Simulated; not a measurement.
Method: DFT PBE, scalar-relativistic, plane waves, PAW. All cells share a 420 eV cutoff and Γ-centred k meshes spaced about 0.3 Å⁻¹ or finer (0.25 for metals, 2π included). No spin polarisation.

A search over trial structures of HfIn4SiO6 gave this relaxed cell.

```cif
data_structure
_symmetry_space_group_name_H-M 'P1'
_symmetry_Int_Tables_number 1
_cell_length_a 5.6987
_cell_length_b 6.1487
_cell_length_c 7.3080
_cell_angle_alpha 98.488
_cell_angle_beta 111.851
_cell_angle_gamma 96.546
_cell_volume 231.05
loop_
_atom_site_label
_atom_site_type_symbol
_atom_site_symmetry_multiplicity
_atom_site_Wyckoff_symbol
_atom_site_fract_x
_atom_site_fract_y
_atom_site_fract_z
_atom_site_occupancy
Hf1 Hf 1 a 0.11793 0.01556 0.13292 1
In1 In 1 a 0.38842 0.99901 0.72891 1
In2 In 1 a 0.75865 0.00841 0.49586 1
In3 In 1 a 0.23461 0.48841 0.53300 1
In4 In 1 a 0.59649 0.48211 0.20529 1
Si1 Si 1 a 0.86778 0.44029 0.85544 1
O1 O 1 a 0.55316 0.38738 0.79290 1
O2 O 1 a 0.93454 0.38483 0.65596 1
O3 O 1 a 0.98414 0.26218 0.00347 1
O4 O 1 a 0.99083 0.69806 0.98452 1
O5 O 1 a 0.08665 0.06493 0.39374 1
O6 O 1 a 0.48680 0.10883 0.21799 1
```

Q: Is it a true minimum?

A: As far as tested, yes. The phonons at Γ show no imaginary mode. After random moves of the atoms it relaxes back. Other q points weren't tested. The optical modes at Γ run from 31 to 938 cm⁻¹ without the long-range field that lifts LO modes in polar insulators. Around Hf lie 4 O at 1.94–1.99 Å; In on its first site is surrounded by 1 O at 2.37 Å and 1 O at 2.54 Å; around Si lie 4 O at 1.64–1.67 Å; around O on its first site lie 1 Si at 1.66 Å and 2 In at 2.31–2.37 Å; 8 more sites not described.

These runs have no spin–orbit coupling, which can matter for Hf.

Wall time of the runs, where recorded: PBE cell relaxation (12 atoms), 3.9 min on 3 threads; PBE phonon run, 11 min on 12 threads. They ran on Intel Xeon Platinum 8488C (Sapphire Rapids). Launch command of the longer: `dft run input.yaml --threads 12 --pin off --max-ram 43008MiB --backend cpu --events-out ev --progress --plain --runs-dir out`. The times give a sense of scale, and aren't a controlled comparison. The hosts were shared with other jobs. The program was a development build.
